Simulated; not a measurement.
Level of theory: DFT PBE, scalar-relativistic, plane waves, PAW. Several structures of TaSb4Au were relaxed, and the powder pattern of one of them was computed from 10° to 70° in 2θ (λ = 1.5406 Å; lines under 1 % are left out).

Cu Kα1 powder pattern (kinematic, no thermal factors).
```json
{"2θ (°)": "10.69", "relative intensity": "12"}
{"2θ (°)": "16.92", "relative intensity": "39"}
{"2θ (°)": "20.05", "relative intensity": "66"}
{"2θ (°)": "21.47", "relative intensity": "53"}
{"2θ (°)": "24.02", "relative intensity": "47"}
{"2θ (°)": "26.35", "relative intensity": "76"}
{"2θ (°)": "27.46", "relative intensity": "10"}
{"2θ (°)": "32.45", "relative intensity": "17"}
{"2θ (°)": "34.22", "relative intensity": "100"}
{"2θ (°)": "35.95", "relative intensity": "3"}
{"2θ (°)": "36.81", "relative intensity": "85"}
{"2θ (°)": "38.41", "relative intensity": "10"}
{"2θ (°)": "39.98", "relative intensity": "24"}
{"2θ (°)": "40.76", "relative intensity": "41"}
{"2θ (°)": "43.74", "relative intensity": "9"}
{"2θ (°)": "44.42", "relative intensity": "5"}
{"2θ (°)": "47.22", "relative intensity": "2"}
{"2θ (°)": "47.87", "relative intensity": "23"}
{"2θ (°)": "49.17", "relative intensity": "36"}
{"2θ (°)": "50.48", "relative intensity": "1"}
{"2θ (°)": "51.13", "relative intensity": "67"}
{"2θ (°)": "52.38", "relative intensity": "2"}
{"2θ (°)": "53.62", "relative intensity": "5"}
{"2θ (°)": "54.24", "relative intensity": "18"}
{"2θ (°)": "55.45", "relative intensity": "10"}
{"2θ (°)": "56.64", "relative intensity": "17"}
{"2θ (°)": "56.67", "relative intensity": "17"}
{"2θ (°)": "57.24", "relative intensity": "1"}
{"2θ (°)": "58.46", "relative intensity": "4"}
{"2θ (°)": "59.59", "relative intensity": "2"}
{"2θ (°)": "60.15", "relative intensity": "11"}
{"2θ (°)": "61.32", "relative intensity": "7"}
{"2θ (°)": "62.97", "relative intensity": "18"}
{"2θ (°)": "64.06", "relative intensity": "2"}
{"2θ (°)": "65.16", "relative intensity": "6"}
{"2θ (°)": "67.90", "relative intensity": "10"}
{"2θ (°)": "67.94", "relative intensity": "7"}
{"2θ (°)": "68.41", "relative intensity": "1"}
{"2θ (°)": "69.51", "relative intensity": "5"}
```

**Question.** Which structure gives it?
A.

```cif
data_structure
_symmetry_space_group_name_H-M 'P-6m2'
_symmetry_Int_Tables_number 187
_cell_length_a 4.8622
_cell_length_b 4.8622
_cell_length_c 9.1683
_cell_angle_alpha 90.000
_cell_angle_beta 90.000
_cell_angle_gamma 120.000
_cell_volume 187.70
loop_
_atom_site_label
_atom_site_type_symbol
_atom_site_symmetry_multiplicity
_atom_site_Wyckoff_symbol
_atom_site_fract_x
_atom_site_fract_y
_atom_site_fract_z
_atom_site_occupancy
Ta1 Ta 1 a 0.00000 0.00000 0.00000 1
Sb1 Sb 1 d 0.33333 0.66667 0.50000 1
Sb2 Sb 2 g 0.00000 0.00000 0.29479 1
Sb3 Sb 1 f 0.66667 0.33333 0.50000 1
Au1 Au 1 e 0.66667 0.33333 0.00000 1
```

B.

```cif
data_structure
_symmetry_space_group_name_H-M 'P4/mmm'
_symmetry_Int_Tables_number 123
_cell_length_a 5.2364
_cell_length_b 5.2364
_cell_length_c 8.2719
_cell_angle_alpha 90.000
_cell_angle_beta 90.000
_cell_angle_gamma 90.000
_cell_volume 226.81
loop_
_atom_site_label
_atom_site_type_symbol
_atom_site_symmetry_multiplicity
_atom_site_Wyckoff_symbol
_atom_site_fract_x
_atom_site_fract_y
_atom_site_fract_z
_atom_site_occupancy
Ta1 Ta 1 a 0.00000 0.00000 0.00000 1
Sb1 Sb 2 g 0.00000 0.00000 0.66839 1
Sb2 Sb 2 f 0.50000 0.00000 0.00000 1
Au1 Au 1 d 0.50000 0.50000 0.50000 1
```

C.

```cif
data_structure
_symmetry_space_group_name_H-M 'I422'
_symmetry_Int_Tables_number 97
_cell_length_a 6.8068
_cell_length_b 6.8068
_cell_length_c 6.0305
_cell_angle_alpha 90.000
_cell_angle_beta 90.000
_cell_angle_gamma 90.000
_cell_volume 279.41
loop_
_atom_site_label
_atom_site_type_symbol
_atom_site_symmetry_multiplicity
_atom_site_Wyckoff_symbol
_atom_site_fract_x
_atom_site_fract_y
_atom_site_fract_z
_atom_site_occupancy
Ta1 Ta 2 b 0.00000 0.00000 0.50000 1
Sb1 Sb 8 j 0.15410 0.65410 0.25000 1
Au1 Au 2 a 0.00000 0.00000 0.00000 1
```

**Answer.** B. Its strongest line, at 2θ = 34.22°, has d = λ/(2 sin θ) = 2.618 Å and is the (2 0 0) reflection of the conventional P4/mmm cell with a = 5.236 Å, c = 8.272 Å. The others have their strongest lines at 36.9° (A); 32.9° (C).

The cells needn't be stable.
